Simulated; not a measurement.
## SiO₂: Quadrupolar parameters

The cell is a COD entry, its atoms then relaxed with PBE in this cell.

```xyz
9
Lattice="4.7750 0.0000 0.0000 -2.3875 4.1353 0.0000 0.0000 0.0000 5.3046" Properties=species:S:1:pos:R:3 pbc="T T T"
Si    2.1731    0.0000    4.4205
Si   -1.0865    1.8820    0.8841
Si    1.3010    2.2533    2.6523
O     1.2300    1.2034    3.8907
O     0.4272    1.6669    1.4139
O     3.1178    0.4635    0.3543
O     0.7303    3.6718    3.1821
O     2.8147    2.4684    2.1225
O    -1.1575    2.9318    4.9503
```

Atoms are numbered from 1 in the order listed; like atoms form one site, named after its first atom.

Level of theory: DFT, r2SCAN, plane waves and PAW, scalar-relativistic, 500 eV cutoff, Γ-centred 7×7×6 k-points, Fermi–Dirac smearing 0.02 eV.

C_Q = eQV_zz/h, which is 24.18 MHz for Q = 1 b and V_zz = 10²¹ V/m²; η = (V_xx − V_yy)/V_zz. Directions are in the Cartesian axes of the cell vectors above, for the atom listed; none is given where the gradient is under 0.02 or η is above 0.95.

| site | first atom | first shell | V_zz (10²¹ V/m²) | η | direction of V_zz (x, y, z) |
| --- | --- | --- | --- | --- | --- |
| Si | 1 | 4 O at 1.62–1.63 Å | -0.57 | 0.54 | 0.00 0.72 -0.69 |
| O | 4 | 2 Si at 1.62–1.63 Å, angle 135° | 8.61 | 0.34 | -0.29 0.75 -0.60 |

At O V_zz runs parallel to the line that joins its two neighbours (within 1°).

The largest force is 0.3 eV/Å, so the atoms aren't at the calculated equilibrium and relaxing them would move these values. The cell is 7 % smaller than that of α-quartz at ambient conditions, so the entry probably stands for a crystal under pressure.

Hardware: 4 threads of Intel Xeon Platinum 8488C (Sapphire Rapids) (x86_64; 16 cores open to the job, memory cap 8.0 GiB, no GPU), a shared host with a load of 0.2 a core. Wall time 6.2 s, CPU time 22 s, peak memory 0.68 GiB.
